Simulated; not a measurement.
# Band gap of InGa3P4 (quasi-random alloy, started on the GaP lattice) (P1) from density functionals to GW

Aim: the gap of InGa3P4 (quasi-random alloy, started on the GaP lattice) (P1) at several levels of theory on one structure, with the time that each takes.

Program: an electronic-structure code. Level of theory: density functionals, hybrids and G0W0, plane waves, PAW. Results are calculated unless marked as measured.

## (1) Set-up

The cell holds 32 atoms: 4 In, 12 Ga and 16 P. Cell: a = 9.523 Å, b = 9.517 Å, c = 9.526 Å, α = 109.5°, β = 109.5°, γ = 109.5°. It derives from GaP.

The structure was relaxed with LDA. The runs that relaxed it are not among those shown. The default PAW set here is soft_2. Its files were made with PBE.

## (2) LDA on the 4×4×4 mesh

Levels along a band path and on the mesh show where this functional puts the band edges.

This step: DFT, LDA, plane waves, PAW.

input.yaml

```yaml
crystal:
  lattice:
    - [-5.4989512258, 5.4978496501, -5.497210026]
    - [5.4935713785, 5.4927031726, 5.4974433958]
    - [5.501156881, -5.4980830199, -5.499649051]
  atoms:
    - { symbol: In, position: [0.0019455471, 0.0010466254, 0.003578631] }
    - { symbol: Ga, position: [0.2507487198, 0.5020930122, 0.2534092236] }
    - { symbol: In, position: [0.493890456, -0.0056853245, 0.4965840549] }
    - { symbol: In, position: [0.7480790816, 0.502157747, 0.7507311251] }
    - { symbol: Ga, position: [0.7481986708, 0.2526738037, 0.0104105937] }
    - { symbol: Ga, position: [-0.0016963278, 0.7480770981, 0.254647812] }
    - { symbol: Ga, position: [0.2479029264, 0.2519149273, 0.4996794271] }
    - { symbol: Ga, position: [0.4941550815, 0.7480833008, 0.7496998741] }
    - { symbol: Ga, position: [0.5018644653, 0.5015072646, 0.0037858935] }
    - { symbol: Ga, position: [0.7483314267, -0.0025978678, 0.2462038801] }
    - { symbol: Ga, position: [0.0025758299, 0.5025341734, 0.4967718416] }
    - { symbol: Ga, position: [0.2532098929, -0.0016672968, 0.7504801692] }
    - { symbol: Ga, position: [0.2568668173, 0.7521933992, -0.0003430221] }
    - { symbol: Ga, position: [0.5016312182, 0.2519442223, 0.2456487366] }
    - { symbol: Ga, position: [0.7470586592, 0.7431295403, 0.4904895599] }
    - { symbol: In, position: [0.0062893271, 0.251644091, 0.7503202556] }
    - { symbol: P, position: [-0.0017308374, 0.2635339621, 0.0134278282] }
    - { symbol: P, position: [0.2333612526, 0.7351288435, 0.2334431759] }
    - { symbol: P, position: [0.4853294545, 0.2482120447, 0.4831380856] }
    - { symbol: P, position: [0.7353823231, 0.7533435924, 0.7350975434] }
    - { symbol: P, position: [0.7493606912, 0.5010237188, 0.0144394876] }
    - { symbol: P, position: [-0.000700144, -0.0019965854, 0.2632392118] }
    - { symbol: P, position: [0.249056584, 0.5010983673, 0.499814175] }
    - { symbol: P, position: [0.5027572883, 0.001120332, 0.7641606692] }
    - { symbol: P, position: [0.502576609, 0.7477600312, -0.0004413212] }
    - { symbol: P, position: [0.7521680945, 0.2509477108, 0.256843695] }
    - { symbol: P, position: [0.0022521813, 0.7505775797, 0.5027373685] }
    - { symbol: P, position: [0.2685054201, 0.2506350759, 0.7521252473] }
    - { symbol: P, position: [0.2630613036, 0.0008523555, -0.0001740502] }
    - { symbol: P, position: [0.4954435286, 0.4973499763, 0.2461316096] }
    - { symbol: P, position: [0.7488661191, -0.0132329678, 0.4860968863] }
    - { symbol: P, position: [0.0132583397, 0.5145972471, 0.7478223322] }
kpoints:
  mp_grid: { grid: [4, 4, 4] }
  band_path:
    path:
      - [[0.0, 0.0, 0.0], [0.5, 0.0, 0.0]]
      - [[0.0, 0.5, 0.0], [0.0, 0.0, 0.0], [0.0, 0.0, 0.5]]
      - [[0.5, 0.5, 0.5], [0.0, 0.0, 0.0]]
    npoints: 10
hamiltonian:
  xc: lda
scf:
  occupations: { method: fermi_dirac, width: 0.02 }
  n_extra_bands: 14
output:
  eigenvalues: true
  write_density: true
  write_potential: true
  elf: true
  volumetric_format: npy
```

Command:

```
$ dft run input.yaml --threads 3 --pin off --max-ram 92160MiB --backend cuda --events-out ev --progress --plain --runs-dir out --devices 1 --max-vram 13GiB  # rebuilt from the run's record
```

Numbers of over 12 decimals in the logs are rounded to 6 here.

The log of the run:

```text
scf.n_extra_bands = 14 over 144 filled bands (N_el = 288.0): the run solves 158 bands
GPUs: using 1 of 1 available (devices: 1).
Engine: dft, x86_64-unknown-linux-gnu
Pseudopotentials: kind: paw
Pseudopotential: In, paw, valence charge 13, recommended cutoff 420 eV (normal), In.paw
Pseudopotential: Ga, paw, valence charge 13, recommended cutoff 420 eV (normal), Ga.paw
Pseudopotential: P, paw, valence charge 5, recommended cutoff 420 eV (normal), P.paw
Functional definition: SPW92
  exchange = slater_x
  correlation = pw_c
device memory: the entry about to start is reckoned to put 10.1 GiB on a device that reports 16.4 GiB free (of which the cap on the GPU budget leaves the run 13.0 GiB)
GPU FFT provider: cuFFT
GPU libraries: cuBLAS 13.8.2, cuFFT 12.4.0, cuSOLVER 12.3.4
Crystal: 32 atoms, lattice volume = 664.420 Å³
Basis set: ecut = 420 eV, 12887 PW (Γ)
Bands: 158, of which v1, the nominal top of the filled ones, is band 144 counted from 1 (143 counted from 0)
Symmetry: 1 space group operations
Space group: P1 (ITA 1), of the structure as read, at distance tolerance 8.7e-5 Å
k-points: 36 of 64 (time reversal used)
Non-local potential: In, projectors of the file, l = 0: 2, l = 1: 2, l = 2: 2, l = 3: 2
Non-local potential: Ga, projectors of the file, l = 0: 2, l = 1: 2, l = 2: 3, l = 3: 1
Non-local potential: P, projectors of the file, l = 0: 2, l = 1: 2, l = 2: 2
PAW form: soft (Blöchl's): semilocal exchange-correlation on the pseudo side does not see the compensation charge
PAW frozen core: In, regenerated for the run's functional, and the local potential with it (the file was generated under x = pbe(κ = 0.804, μ = 0.219515), c = pbe(β = 0.066725))
PAW frozen core: Ga, regenerated for the run's functional, and the local potential with it (the file was generated under x = pbe(κ = 0.804, μ = 0.219515), c = pbe(β = 0.066725))
PAW frozen core: P, regenerated for the run's functional, and the local potential with it (the file was generated under x = pbe(κ = 0.804, μ = 0.219515), c = pbe(β = 0.066725))
PAW one-centre angular grid: In, 590 points (default); XC on 64 Gauss nodes
PAW one-centre angular grid: Ga, 590 points (default); XC on 64 Gauss nodes
PAW one-centre angular grid: P, 110 points (default); XC on 64 Gauss nodes
Initial density: superposition of atomic densities (neutral atoms: chi_scale 0, normalization atom), corrected by the library's trained network
Initial wavefunctions: pseudopotential atomic-orbital guess
GPU buffer pool allocated for 262144 grid points (all kernels)
GPU transforms: local potential and band sums: pruned to the plane-wave sphere, on 64×64×64
Functional: x = slater, c = lda
SCF iter   1: F=—  HF=-77939.066021 eV  |F-HF|=—  |Δ(HF+E_count)|=         —  Δρ=7.22e-3  dr2=3.09e-1  ethr=1.77e-3  ⟨swp⟩=8.5  Hψ=24400  notcnv=0
preconditioner: auto → Resta (q_TF=auto, 2.373 Å⁻¹)  ε∞=4.6  [insulator: Δε(μ)=1.254 eV  Ē_g=12.885 eV  σ=0.020 eV  W_gap=1.00  n_scr=140 (ndim 8)  ℏωp=24.4 eV  f_vac=0.009  D(μ)=0.00/eV (n_scr^D=0)  ε∞_Penn≈4.6]
SCF iter   2: F=—  HF=-77938.983160 eV  |F-HF|=—  |Δ(HF+E_count)|=   8.29e-2  Δρ=3.44e-3  dr2=7.24e-2  ethr=1.07e-4  ⟨swp⟩=2.1  Hψ=8378  notcnv=0  defer=311
SCF iter   3: F=—  HF=-77938.964509 eV  |F-HF|=—  |Δ(HF+E_count)|=   1.87e-2  Δρ=5.91e-4  dr2=1.98e-3  ethr=2.51e-5  ⟨swp⟩=2.4  Hψ=7910  notcnv=0  defer=311
SCF iter   4: F=—  HF=-77938.965084 eV  |F-HF|=—  |Δ(HF+E_count)|=   5.75e-4  Δρ=3.09e-4  dr2=6.30e-4  ethr=6.88e-7  ⟨swp⟩=3.0  Hψ=11429  notcnv=0  defer=311
SCF iter   5: F=—  HF=-77938.963293 eV  |F-HF|=—  |Δ(HF+E_count)|=   1.79e-3  Δρ=7.37e-5  dr2=5.56e-5  ethr=2.19e-7  ⟨swp⟩=2.0  Hψ=10559  notcnv=0  defer=311
SCF iter   6: F=—  HF=-77938.964097 eV  |F-HF|=—  |Δ(HF+E_count)|=   8.04e-4  Δρ=3.06e-5  dr2=5.95e-6  ethr=1.93e-8  ⟨swp⟩=3.0  Hψ=12723  notcnv=0  defer=311
SCF iter   7: F=—  HF=-77938.964096 eV  |F-HF|=—  |Δ(HF+E_count)|=   8.55e-7  Δρ=5.49e-6  dr2=2.07e-7  ethr=2.07e-9  ⟨swp⟩=3.1  Hψ=11086  notcnv=0  defer=311
SCF iter   8: F=-77938.964096 eV  HF=-77938.964096 eV  |F-HF|=1.20e-8  |Δ(HF+E_count)|=   5.30e-8  Δρ=1.71e-6  dr2=2.48e-8  ethr=3.47e-11  ⟨swp⟩=10.5  Hψ=18365  notcnv=0
SCF 1 converged in 8 iterations: F = -77938.964096 eV  dr2 = 2.48e-8
[...]
device memory: the entry about to start is reckoned to put 7.1 GiB on a device that reports 18.9 GiB free (of which the cap on the GPU budget leaves the run 13.0 GiB)
NSCF: frozen V_eff on 43 k-points
SCF converged after 8 iterations
Free energy (F): -77938.964096 eV
Harris-Foulkes:  -77938.964096 eV  (|F-HF|=1.20e-8)
Internal energy: -77938.964096 eV  (E = F + TS)
E sigma→0 (E₀):  -77938.964096 eV
Fermi energy:    7.936629 eV
--- Per-component energies (eV) ---
  E_band       = -900.809323
  E_kinetic    = 3512.126072
  E_local      = -31881.186926  (includes V_loc(G=0)·N_el)
  E_nonlocal   = 7168.416527
  E_hartree    = 14354.682247
  E_xc         = -2666.028712
  E_vxc        = -2091.308844  (∫ρ·V_xc dr)
  E_paw        = -47660.330926  (= ΣΔE_a)
  E_vpaw       = -6318.216447  (= ΣTr[D̂ρ^β])
  E_aug_tail   = -0.001297  (compensation charges beyond the density's cutoff)
  E_ewald      = -20790.398609
  E_core_change = 23.757528  (= ΣΔE_core)
  E_smearing   = -0.000000  (= −TS)
  E_closure    = -0.000000  (closes the sum)
  Σ components = -77938.964096   (vs F -77938.964096, Δ=0.00e0)
--- Band table (eV; the first three rows and the last of 36) ---
  k-point 0: bands = [... 140 lower, 6.2507, 7.2292, 7.2451, 7.2771, 8.6405, 8.6647, 8.6835, 8.7027, ... 10 higher]
  k-point 1: bands = [... 140 lower, 6.2277, 6.5766, 6.8886, 7.1906, 8.9075, 8.9612, 8.9991, 9.3262, ... 10 higher]
  k-point 2: bands = [... 140 lower, 5.9786, 6.1025, 6.8875, 7.0474, 9.1203, 9.4210, 9.6844, 9.7495, ... 10 higher]
  k-point 35: bands = [... 140 lower, 6.2159, 6.2251, 6.2723, 6.3858, 8.5910, 8.6460, 8.7414, 8.8431, ... 10 higher]
```

The job ended after 23 s (1 × NVIDIA H100 80GB HBM3 (shared by 6 runs) with 3 threads of AMD EPYC 7R13 (Zen 3), shared host; peak memory 2.2 GiB).

The column dr2 measures how far the density is from self-consistency, as an energy; F and HF (Harris–Foulkes) agree once it is small.

This step gave:

| Quantity | Value |
| --- | --- |
| filled bands | 144 |
| gap | 1.314 eV |
| valence top at | Γ |
| conduction bottom at | R |
| least direct gap | 1.363 eV |

Over mesh and path the gap is 1.314 eV, in a supercell, where edges may be folded.

## (3) LDA+SOC on the 4×4×4 mesh

This run has two-component orbitals with spin-orbit coupling.

This step: DFT, LDA with spin-orbit coupling, plane waves, PAW.

Changes to input.yaml since step 2:

```diff
@@ -42,6 +42,8 @@
     path:
-      - [[0.0, 0.0, 0.0], [0.5, 0.0, 0.0]]
-      - [[0.0, 0.5, 0.0], [0.0, 0.0, 0.0], [0.0, 0.0, 0.5]]
-      - [[0.5, 0.5, 0.5], [0.0, 0.0, 0.0]]
-    npoints: 10
+      - [0.0, 0.0, 0.0]
+      - [0.5, 0.0, 0.0]
+      - [0.0, 0.5, 0.0]
+      - [0.0, 0.0, 0.5]
+      - [0.5, 0.5, 0.5]
+    npoints: 1
 hamiltonian:
@@ -49,4 +51,7 @@
 scf:
-  occupations: { method: fermi_dirac, width: 0.02 }
-  n_extra_bands: 14
+  occupations: { method: fixed }
+  n_extra_bands: 28
+magnetization:
+  noncollinear: true
+  spin_orbit: true
 output:
```

The log of the run:

```text
[...]
GPUs: using 1 of 1 available (devices: 1).
[...]
non-collinear run that drives no moment, with spin-orbit: no starting moment large enough to seed its density (crystal.atoms[].spin), no starting occupations that ask for one, no magnetisation constraint and no magnetic field, so the semilocal B_xc is pinned to zero
GPU FFT provider: cuFFT
GPU libraries: cuBLAS 13.8.2, cuFFT 12.4.0, cuSOLVER 12.3.4
Crystal: 32 atoms, lattice volume = 664.420 Å³
Basis set: ecut = 420 eV, 12887 PW (Γ)
Bands: 316, of which v1, the nominal top of the filled ones, is band 288 counted from 1 (287 counted from 0)
Symmetry: 1 space group operations + 1 with time reversal
[...]
k-points: 36 of 64 (time reversal used)
Projection manifold: j_resolved (fully-relativistic pseudo-atomic orbitals)
[...]
GPU buffer pool allocated for 262144 grid points (all kernels)
[...]
site 7: m = (+0.0000, +0.0000, +0.0000) μB, |m| = 0.0000 μB  (R = 0.96 Å)
[...]
site 28: m = (+0.0000, +0.0000, +0.0000) μB, |m| = 0.0000 μB  (R = 0.96 Å)
  site 29: m = (+0.0000, +0.0000, +0.0000) μB, |m| = 0.0000 μB  (R = 0.97 Å)
  site 30: m = (+0.0000, +0.0000, +0.0000) μB, |m| = 0.0000 μB  (R = 0.96 Å)
  site 31: m = (+0.0000, +0.0000, +0.0000) μB, |m| = 0.0000 μB  (R = 0.96 Å)
Free energy (F): -77947.286066 eV
[...]
Internal energy: -77947.286066 eV  (E = F + TS)
E sigma→0 (E₀):  -77947.286066 eV
Fermi energy:    7.298878 eV
[...]
--- Band table (eV; the first three rows and the last of 36) ---
  k-point 0: bands = [... 284 lower, 7.2688, 7.2688, 7.2989, 7.2989, 8.6404, 8.6404, 8.6639, 8.6639, ... 24 higher]
  k-point 1: bands = [... 284 lower, 6.8608, 6.9054, 7.1889, 7.1966, 8.9054, 8.9081, 8.9502, 8.9703, ... 24 higher]
  k-point 2: bands = [... 284 lower, 6.8868, 6.8868, 7.0467, 7.0467, 9.1196, 9.1196, 9.4204, 9.4204, ... 24 higher]
  k-point 35: bands = [... 284 lower, 6.2871, 6.2871, 6.3959, 6.3959, 8.5904, 8.5904, 8.6455, 8.6455, ... 24 higher]
[key lines of the parts left out:]
SCF converged after 10 iterations
Magnetization: |M| = 0.0000 μB,  M = (+0.0000, +0.0000, +0.0000) μB
```

Wall time 56 s (1 × NVIDIA H100 80GB HBM3 (shared by 6 runs) with 3 threads); peak memory 6.3 GiB; 49 s of CPU time.

Numbers from this step:

| Quantity | Value |
| --- | --- |
| gap | 1.291 eV |
| valence top at | Γ |
| conduction bottom at | R |
| least direct gap | 1.342 eV |

Over mesh and listed points the gap is 1.291 eV, in a supercell, where edges may be folded. LDA+SOC against LDA: 1.291 − 1.314 = −0.023 eV, with the same mesh, set of files (read in its fully relativistic form for the spin-orbit run) and cutoff, and both edges at the same k points. The spin-orbit run sees mesh and listed points alone, so its gap is an upper bound: the coupling can move an edge off these points, the more so as this crystal has no centre of inversion, and the change over the zone, its sign included where it is small, is not known.

## (4) HSE06 on the 2×2×2 mesh

HSE06 mixes in a quarter of exact exchange at short range.

This step: DFT, HSE06, plane waves, PAW.

Changes to input.yaml since step 3:

```diff
@@ -39,3 +39,3 @@
 kpoints:
-  mp_grid: { grid: [4, 4, 4] }
+  mp_grid: { grid: [2, 2, 2] }
   band_path:
@@ -49,14 +49,7 @@
 hamiltonian:
-  xc: lda
+  xc: hse06
 scf:
   occupations: { method: fixed }
-  n_extra_bands: 28
-magnetization:
-  noncollinear: true
-  spin_orbit: true
+  n_extra_bands: 14
 output:
   eigenvalues: true
-  write_density: true
-  write_potential: true
-  elf: true
-  volumetric_format: npy
```

The log of the run:

```text
[...]
GPUs: using 1 of 1 available (devices: 1).
[...]
davidson cushion auto → on  (no smearing: the cushion is to keep the highest requested band from converging to the state above it; pin scf.eigensolver.cushion to override)
[...]
GPU FFT provider: cuFFT
GPU libraries: cuBLAS 13.8.2, cuFFT 12.4.0, cuSOLVER 12.3.4
Crystal: 32 atoms, lattice volume = 664.420 Å³
Basis set: ecut = 420 eV, 12887 PW (Γ)
[...]
Fermi energy:    7.096709 eV
[...]
--- Band table (eV; the first three rows and the last of 8) ---
  k-point 0: bands = [... 140 lower, 6.0030, 7.0478, 7.0645, 7.0967, 9.2570, 9.2736, 9.2952, 9.5336, ... 10 higher]
  k-point 1: bands = [... 140 lower, 5.7395, 5.8767, 6.6815, 6.8559, 9.7980, 10.1028, 10.4114, 10.5028, ... 10 higher]
  k-point 2: bands = [... 140 lower, 5.7529, 6.0167, 6.7001, 6.8342, 9.8145, 10.0298, 10.3704, 10.4281, ... 10 higher]
  k-point 7: bands = [... 140 lower, 5.9591, 5.9695, 6.0203, 6.1410, 9.3850, 9.4362, 9.5431, 9.6492, ... 10 higher]
[key lines of the parts left out:]
Free energy (F): -79920.544828 eV
```

Wall time 2.3 min (1 × NVIDIA H100 80GB HBM3 (shared by 6 runs) with 3 threads); peak memory 2.5 GiB; 4.4 min of CPU time.

This step gave:

```yaml
gap: 2.160 eV
valence_top_at: Γ
conduction_bottom_at: Γ
least_direct_gap: 2.160 eV
exact_exchange_fraction: 0.25
```

Over mesh and listed points the gap is 2.160 eV, in a supercell, where edges may be folded. HSE06 against LDA: 2.160 − 1.314 = +0.846 eV. The runs also differ in mesh (4×4×4 and 2×2×2), and the conduction bottom lies at another k point, so how much of this comes from the functional alone is not known.

(Part 1 of 2 ends here.)

[Paths, hosts, dates, memory and timing lines, banners, echoed tables and standing remarks are left out of the program output.]

[Logs are printed without paths, hosts, clocks, repeated set-up lines and the standing remarks that a program may print on its own settings, such as how far it seeks lower states.]

[Runs of the session that timed out or met a known fault of the program may be left out.]

[Cells called generated may have been cut or substituted from an entry of the Crystallography Open Database or the Materials Project.]

[Hosts, paths, dates, database ids (printed as entryN), source tags and the programs' standing remarks are cut or masked in the printed files.]

[Where an RPA ε∞ is given, it is that of the G0W0 mesh and is not shown converged in it. Names of k-points follow the symmetry that the program found, which can be lower than the space group named. Band edges on a path are those of the sampled points; other points can move an edge, and change direct to indirect where valleys lie close.]

[Hybrid gaps are those of their k-mesh and are not shown converged in it.]
